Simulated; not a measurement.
# SiC (Fm-3m): further runs, part 2 of 2

Earlier steps stand in the parts before.

## 4. Relaxation of cell and atoms, BLYP+D3(BJ)

File input.yaml:

```yaml
crystal:
  lattice:
    - [0.0, 2.41751191, 2.41751191]
    - [2.41751191, 0.0, 2.41751191]
    - [2.41751191, 2.41751191, 0.0]
  atoms:
    - { symbol: Si, position: [0.0, 0.0, 0.0] }
    - { symbol: C, position: [0.5, 0.5, 0.5] }
hamiltonian:
  xc: blyp
  pseudopotentials: { kind: paw }
  dispersion: d3bj
kpoints:
  mp_grid: { grid: [10, 10, 10] }
scf:
  occupations: { method: fermi_dirac, width: 0.05 }
output:
  forces: true
  stress: true
  eigenvalues: true
  write_density: true
  write_potential: true
  elf: true
  volumetric_format: npy
relax:
  f_tol: 0.01
  max_steps: 40
  cell: { stress_tol: 0.05 }
```

Potentials or basis: built-in PAW.

Launch:

```sh
$ dft run input.yaml --threads 2 --pin off --max-ram 5632MiB --backend cpu --events-out ev --progress --plain --runs-dir out
```

Output:

```text
Warning: RAYON_NUM_THREADS=2 ignored (pool sized by the plan → 2); use --threads N
Engine: dft, aarch64-unknown-linux-gnu
Pseudopotentials: kind: paw
Pseudopotential: Si, paw, valence charge 4, recommended cutoff 420 eV (normal), Si.paw
Pseudopotential: C, paw, valence charge 4, recommended cutoff 420 eV (normal), C.paw
Functional definition: BLYP
  parameter beta = 0.0042
  parameter a = 0.04918
  parameter b = 0.132
  parameter c = 0.2533
  parameter d = 0.349
  exchange = b88_x(beta = beta)
  correlation = lyp_c(a = a, b = b, c = c, d = d)
Crystal: 2 atoms, lattice volume = 28.258 Å³
Basis set: ecut = 420 eV, 537 PW (Γ), exchange–correlation on 48×48×48 points (8 copies of the dense FFT grid, shifted against one another)
Bands: 8, of which v1, the nominal top of the filled ones, is band 4 counted from 1 (3 counted from 0)
Symmetry: 48 space group operations
[... 142 lines left out ...]
  E_vpaw       = -10.079685  (= ΣTr[D̂ρ^β])
  E_aug_tail   = 0.000011  (compensation charges beyond the density's cutoff)
  E_ewald      = -326.084244
  E_disp       = -1.640545  (pairwise vdW)
  E_core_change = 0.016102  (= ΣΔE_core)
  E_smearing   = -0.002086  (= −TS)
  E_closure    = 0.000000  (closes the sum)
  Σ components = -891.170014   (vs F -891.170014, Δ=0.00e0)
--- Forces (eV/Å), atoms counted from 1 ---
  atom   1  Si    -0.00000000     0.00000000     0.00000000
  atom   2  C      0.00000000     0.00000000     0.00000000
  max |Σ_I F_I| component: 3.11e-30 eV/Å
--- Stress (GPa, compression-positive) ---
        0.004275       0.000000       0.000000
        0.000000       0.004275       0.000000
       -0.000000       0.000000       0.004275
  P = ⅓ Tr σ = 0.0043 GPa (0.043 kbar)
--- Band table (eV; the first three rows and the last of 47) ---
  k-point 0: bands = ["-3.5860", "14.9779", "14.9779", "14.9779", "23.0078", "24.2787", "24.2787", "24.2787"]
  k-point 1: bands = ["-3.3395", "13.7271", "14.8323", "14.8323", "23.1432", "24.3138", "24.6041", "24.6041"]
  k-point 2: bands = ["-2.6041", "11.0350", "14.5065", "14.5065", "22.4253", "23.4350", "23.4350", "25.5227"]
  k-point 46: bands = ["4.0075", "6.4388", "7.9025", "8.0984", "18.9620", "23.1768", "24.1310", "27.1992"]
--- Relaxed structure (8 steps of the walk, 8 accepted, 2 SCFs on fresh bases) ---
  F+E_penalty+E_count = -891.17001362 eV   max|allowed force component| = 1.528e-30 eV/Å   (the final SCF, on the basis selected at the relaxed cell)
  cell:  # Å, volume = 16.1128 Å³
    - [1.3088409786910909e-33, 2.004688227682453, 2.004688227682453]
    - [2.004688227682453, 1.683097786874789e-33, 2.004688227682453]
    - [2.004688227682453, 2.004688227682453, -4.920218619264804e-34]
  atoms:
    - { symbol: Si, position: [-9.206170312110834e-37, -4.045528362628466e-36, -7.857660858160858e-36] }
    - { symbol: C, position: [0.5, 0.5, 0.5] }
```

rho_z.tsv:

```text
# z_ang	rho[e/angstrom^3]
# format = dft-planar-average/11
# lattice	0.000000000	2.004688228	2.004688228
# lattice	2.004688228	0.000000000	2.004688228
# lattice	2.004688228	2.004688228	-0.000000000
# sites	2
# site	14	-0.000000000	-0.000000000	-0.000000000
# site	6	2.004688228	2.004688228	2.004688228
0.000000	3.065017e-1
0.141753	3.166729e-1
0.283506	3.457855e-1
0.425259	3.902681e-1
0.567011	4.452528e-1
0.708764	5.048023e-1
[... 12 lines left out ...]
2.551552	3.457855e-1
2.693304	3.166729e-1
```

It took 5.8 s on 2 threads of Arm Neoverse V1, shared host; peak memory 0.29 GiB.

Results:

```
Free energy                            : -891.1700 eV
Relaxed volume                         : 8.06 Å³/atom
Relaxed cell                           : a = 2.835 Å, b = 2.835 Å, c = 2.835 Å, α = 60.00°, β = 60.00°, γ = 60.00°
Space group after relaxing (to 0.05 Å) : Fm-3m (No. 225)
Energy gained by relaxing              : 1026.7 meV/atom
Ionic steps                            : 10
Pressure after relaxing                : 0.0 GPa
Band gap on the k mesh                 : none (metal or under the smearing width)
```

Step by step:
| step | energy change (eV) | largest force (eV/Å) | volume (Å³) |
| --- | --- | --- | --- |
| 1 | 0.0000 | 0.0000 | 28.26 |
| 2 | -0.2354 | 0.0000 | 26.20 |
| 3 | -1.0441 | 0.0000 | 22.39 |
| 4 | -1.7615 | 0.0000 | 19.03 |
| 5 | -2.0564 | 0.0000 | 16.03 |
| 6 | -2.0565 | 0.0000 | 16.17 |
| 7 | -2.0567 | 0.0000 | 16.14 |
| 8 | -2.0535 | 0.0000 | 16.14 |
| 9 | -2.0536 | 0.0000 | 16.11 |
| 10 | -2.0535 | 0.0000 | 16.11 |

Final structure:
```
CELL_PARAMETERS angstrom
0.00000 2.00469 2.00469
2.00469 0.00000 2.00469
2.00469 2.00469 0.00000
ATOMIC_POSITIONS crystal
Si 0.00000 0.00000 0.00000
C 0.50000 0.50000 0.50000
```

Caveat: the volume moved by over 15 %; the plane-wave basis is chosen anew once the cell has moved, so the energies of steps on either side of that aren't comparable; the pressure holds a Pulay correction of +0.4 GPa for the finite cutoff; pairwise dispersion overbinds metals, which lowers pressure and volume; the PAW data sets come from PBE, with cores solved anew for the run's functional, which leaves a small shift of forces and pressure.

## 5. Relaxation of cell and atoms, BLYP+D4

Changes to input.yaml since step 4:

```diff
@@ -11,3 +11,3 @@
   pseudopotentials: { kind: paw }
-  dispersion: d3bj
+  dispersion: d4
 kpoints:
@@ -20,6 +20,2 @@
   eigenvalues: true
-  write_density: true
-  write_potential: true
-  elf: true
-  volumetric_format: npy
 relax:
```

Potentials or basis: built-in PAW.

Launch:

```sh
$ dft run input.yaml --threads 2 --pin off --max-ram 5632MiB --backend cpu --events-out ev --progress --plain --runs-dir out
```

Output:

```text
Warning: RAYON_NUM_THREADS=2 ignored (pool sized by the plan → 2); use --threads N
Engine: dft, aarch64-unknown-linux-gnu
Pseudopotentials: kind: paw
Pseudopotential: Si, paw, valence charge 4, recommended cutoff 420 eV (normal), Si.paw
Pseudopotential: C, paw, valence charge 4, recommended cutoff 420 eV (normal), C.paw
Functional definition: BLYP
  parameter beta = 0.0042
  parameter a = 0.04918
  parameter b = 0.132
  parameter c = 0.2533
  parameter d = 0.349
  exchange = b88_x(beta = beta)
  correlation = lyp_c(a = a, b = b, c = c, d = d)
Crystal: 2 atoms, lattice volume = 28.258 Å³
Basis set: ecut = 420 eV, 537 PW (Γ), exchange–correlation on 48×48×48 points (8 copies of the dense FFT grid, shifted against one another)
Bands: 8, of which v1, the nominal top of the filled ones, is band 4 counted from 1 (3 counted from 0)
Symmetry: 48 space group operations
Space group: Fm-3m (ITA 225), of the structure as read, at distance tolerance 3.0e-5 Å
k-points: 47 of 1000
Non-local potential: Si, projectors of the file, l = 0: 2, l = 1: 2, l = 2: 2
Non-local potential: C, projectors of the file, l = 0: 2, l = 1: 2, l = 2: 1
PAW form: soft (Blöchl's): semilocal exchange-correlation on the pseudo side does not see the compensation charge
PAW frozen core: Si, regenerated for the run's functional, and the local potential with it (the file was generated under x = pbe(κ = 0.804, μ = 0.2195149727645171), c = pbe(β = 0.06672455060314922))
PAW frozen core: C, regenerated for the run's functional, and the local potential with it (the file was generated under x = pbe(κ = 0.804, μ = 0.2195149727645171), c = pbe(β = 0.06672455060314922))
PAW one-centre angular grid: Si, 110 points (default); XC on 64 Gauss nodes
PAW one-centre angular grid: C, 110 points (default); XC on 64 Gauss nodes
Initial density: superposition of atomic densities (neutral atoms: chi_scale 0, normalization atom), corrected by the library's trained network
Initial wavefunctions: pseudopotential atomic-orbital guess
Functional: x = b88, c = lyp
SCF iter   1: F=—  HF=-889.171476 eV  |F-HF|=—  |Δ(HF+E_count)|=         —  Δρ=1.68e-2  dr2=8.99e-2  ethr=1.77e-3  ⟨swp⟩=5.8  Hψ=2925  notcnv=0
preconditioner: auto → none  [metal: Δε(μ)=0.049 eV  Ē_g=9.951 eV  σ=0.050 eV  W_gap=0.24  n_scr=0 (ndim 8)  ℏωp=19.8 eV  f_vac=0.000  D(μ)=1.00/eV (n_scr^D=8)]
SCF iter   2: F=—  HF=-889.149145 eV  |F-HF|=—  |Δ(HF+E_count)|=   2.23e-2  Δρ=6.53e-3  dr2=1.42e-2  ethr=1.12e-3  ⟨swp⟩=2.0  Hψ=891  notcnv=0
[... 108 lines left out ...]
SCF iter   2: F=—  HF=-891.086524 eV  |F-HF|=—  |Δ(HF+E_count)|=   1.36e-6  Δρ=1.66e-5  dr2=2.21e-8  ethr=1.01e-9  ⟨swp⟩=1.1  Hψ=385  notcnv=0
SCF iter   3: F=—  HF=-891.086524 eV  |F-HF|=—  |Δ(HF+E_count)|=   1.06e-8  Δρ=1.13e-6  dr2=1.81e-10  ethr=2.76e-10  ⟨swp⟩=2.3  Hψ=581  notcnv=0
SCF iter   4: F=-891.086524 eV  HF=-891.086524 eV  |F-HF|=5.68e-13  |Δ(HF+E_count)|=  4.15e-11  Δρ=3.76e-7  dr2=1.27e-11  ethr=1.00e-12  ⟨swp⟩=5.9  Hψ=1498  notcnv=0
SCF 10 converged in 4 iterations: F = -891.086524 eV  dr2 = 1.27e-11
relax step  10: F+E_penalty+E_count = -891.08652368 eV  Δ(F+E_penalty+E_count) = +5.944e-5 eV  max|allowed force component| = 2.934e-30 eV/Å  Δτ_max = 0.0000 Å  P = +0.004 GPa  Ω = 16.251 Å³  stress off target by 4.35e-3 GPa  SCF on the basis re-selected at this cell (its energy is not comparable with the rows above)  (4 SCF iters)
basis re-selected at this cell: Δ(F+E_penalty+E_count) = +5.944e-5 eV, ΔP = -0.003 GPa vs the last step (what re-selecting the basis moved, of the pressure what is left beyond the Pulay correction that the steps carried, after the strain that the cell walked since its last selection, with what the two solves' SCF thresholds leave and, on support functions, any second-order correction that the steps lacked; it is no measure of the basis error at this ecutwfc). This SCF's stress stands 4.35e-3 GPa from its target on what of the cell is left free (relax.cell.stress_tol is 5.00e-2 GPa) and its largest allowed force component is 2.93e-30 eV/Å (relax.f_tol is 1.00e-2 eV/Å): within both
SCF converged after 4 iterations
Free energy (F): -891.086524 eV
Harris-Foulkes:  -891.086524 eV  (|F-HF|=5.68e-13)
Internal energy: -891.083982 eV  (E = F + TS)
E sigma→0 (E₀):  -891.085253 eV
Entropy (-TS):   -0.002542 eV (-1.271 meV/atom)
Fermi energy:    14.851621 eV
--- Per-component energies (eV) ---
  E_band       = 61.093520
  E_kinetic    = 142.438794
  E_local      = -55.607135  (includes V_loc(G=0)·N_el)
  E_nonlocal   = 51.722588
  E_hartree    = 20.448045
  E_xc         = -104.609586
  E_vxc        = -108.329404  (∫ρ·V_xc dr)
  E_paw        = -618.792608  (= ΣΔE_a)
  E_vpaw       = -10.027399  (= ΣTr[D̂ρ^β])
  E_aug_tail   = 0.000011  (compensation charges beyond the density's cutoff)
  E_ewald      = -325.156577
  E_disp       = -1.543616  (pairwise vdW)
  E_core_change = 0.016102  (= ΣΔE_core)
  E_smearing   = -0.002542  (= −TS)
  E_closure    = 0.000000  (closes the sum)
  Σ components = -891.086524   (vs F -891.086524, Δ=0.00e0)
--- Forces (eV/Å), atoms counted from 1 ---
  atom   1  Si    -0.00000000     0.00000000    -0.00000000
  atom   2  C      0.00000000     0.00000000    -0.00000000
  max |Σ_I F_I| component: 5.18e-30 eV/Å
--- Stress (GPa, compression-positive) ---
        0.004348       0.000000      -0.000000
       -0.000000       0.004348      -0.000000
       -0.000000       0.000000       0.004348
  P = ⅓ Tr σ = 0.0043 GPa (0.043 kbar)
--- Band table (eV; the first three rows and the last of 47) ---
  k-point 0: bands = ["-3.6361", "14.8270", "14.8270", "14.8270", "22.6984", "24.1260", "24.1260", "24.1260"]
  k-point 1: bands = ["-3.3909", "13.5811", "14.6845", "14.6845", "22.8822", "24.1117", "24.4407", "24.4407"]
  k-point 2: bands = ["-2.6599", "10.9033", "14.3649", "14.3649", "22.2144", "23.2371", "23.2371", "25.2575"]
  k-point 46: bands = ["3.8971", "6.3590", "7.8125", "7.9716", "18.7559", "23.0206", "23.8996", "27.0004"]
--- Relaxed structure (8 steps of the walk, 8 accepted, 2 SCFs on fresh bases) ---
  F+E_penalty+E_count = -891.08652368 eV   max|allowed force component| = 2.934e-30 eV/Å   (the final SCF, on the basis selected at the relaxed cell)
  cell:  # Å, volume = 16.2511 Å³
    - [-5.927879213271067e-34, 2.0104075735380675, 2.0104075735380675]
    - [2.0104075735380675, 2.284955667022954e-34, 2.0104075735380675]
    - [2.0104075735380675, 2.0104075735380675, -1.0314676301820775e-33]
  atoms:
    - { symbol: Si, position: [-1.2966437056840253e-37, 1.2966437055727004e-37, 1.8412340624231387e-36] }
    - { symbol: C, position: [0.5, 0.5, 0.5] }
```

Wall time 8.4 s (2 threads of Arm Neoverse V1, shared host); peak memory 0.28 GiB.

Results:

* Free energy: -891.0865 eV
* Relaxed volume: 8.13 Å³/atom
* Relaxed cell: a = 2.843 Å, b = 2.843 Å, c = 2.843 Å, α = 60.00°, β = 60.00°, γ = 60.00°
* Space group after relaxing (to 0.05 Å): Fm-3m (No. 225)
* Energy gained by relaxing: 970.6 meV/atom
* Ionic steps: 10
* Pressure after relaxing: 0.0 GPa
* Band gap on the k mesh: none (metal or under the smearing width)

The path:
| step | energy change (eV) | largest force (eV/Å) | volume (Å³) |
| --- | --- | --- | --- |
| 1 | 0.0000 | 0.0000 | 28.26 |
| 2 | -0.5683 | 0.0000 | 24.32 |
| 3 | -1.3408 | 0.0000 | 20.77 |
| 4 | -1.8781 | 0.0000 | 17.58 |
| 5 | -1.9256 | 0.0000 | 15.64 |
| 6 | -1.9443 | 0.0000 | 16.29 |
| 7 | -1.9443 | 0.0000 | 16.27 |
| 8 | -1.9412 | 0.0000 | 16.27 |
| 9 | -1.9413 | 0.0000 | 16.25 |
| 10 | -1.9412 | 0.0000 | 16.25 |

Final structure:
```xyz
2
Lattice="0.0000 2.0104 2.0104 2.0104 0.0000 2.0104 2.0104 2.0104 0.0000" Properties=species:S:1:pos:R:3 pbc="T T T"
Si    0.0000    0.0000    0.0000
C     2.0104    2.0104    2.0104
```

Caveat: the volume moved by over 15 %; the plane-wave basis is chosen anew once the cell has moved, so the energies of steps on either side of that aren't comparable; the pressure holds a Pulay correction of +0.4 GPa for the finite cutoff; pairwise dispersion overbinds metals, which lowers pressure and volume; the PAW data sets come from PBE, with cores solved anew for the run's functional, which leaves a small shift of forces and pressure.

## 6. Overview

```csv
level,gap on the mesh (eV),pressure (GPa),relaxed volume (Å³/atom)
PBE+D3(BJ),none,0.0,8.10
PBE+D4,none,0.0,8.13
BLYP+D3(BJ),none,0.0,8.06
BLYP+D4,none,0.0,8.13
```

Alike in all rows: task relaxation of cell and atoms; potentials or basis built-in PAW; no spin polarisation; cell relaxed; k mesh 10 × 10 × 10; cutoff (eV) 420; smearing fermi-dirac 0.05 eV.

Caveats: the volume moved by over 15 %; the plane-wave basis is chosen anew once the cell has moved, so the energies of steps on either side of that aren't comparable; pairwise dispersion overbinds metals, which lowers pressure and volume; the PAW data sets come from PBE, with cores solved anew for the run's functional, which leaves a small shift of forces and pressure (some runs).

Absolute energies hang on the potentials; compare differences alone.
